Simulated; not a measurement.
Cu Kα1 powder pattern (kinematic, no thermal factors).
```tsv
2θ (°)	relative intensity	assignment
30.32	100	1 1 1
35.16	83	2 0 0
50.57	56	2 2 0
60.11	45	3 1 1
63.08	19	2 2 2
74.31	9	4 0 0
82.32	19	3 3 1
84.95	25	4 2 0
```

The pattern is computed from a structure relaxed with DFT PBE, scalar-relativistic, plane waves, PAW, and for the lanthanide a 4f-in-core norm-conserving potential. No spin polarisation. Its elements are O, Pr.

**Question.** Give the structure.

**Answer.** PrO.
Space group Fm-3m (No. 225). a = 5.101 Å, b = 5.101 Å, c = 5.101 Å, α = 90.00°, β = 90.00°, γ = 90.00°
```csv
atom,site,symmetry,x,y,z
Pr,4b,m-3m,0.5000,0.0000,0.0000
O,4a,m-3m,0.0000,0.0000,0.0000
```

A pattern alone doesn't exclude other cells with like lines; this is the one computed.

It was reached by relaxing an invented guess, and it needn't be the stable form of this composition.

The lanthanide is trivalent by construction, without f bands, f moments or other valences.

Wall time of the runs with 2 atoms in the input, where recorded: PBE single point, 45 s; PBE cell relaxation, 65 s. They ran on one thread of Intel Xeon at 2.5 GHz (Skylake/Cascade Lake). Each time covers all that its run computed. The hosts were shared, and the program was a development build.
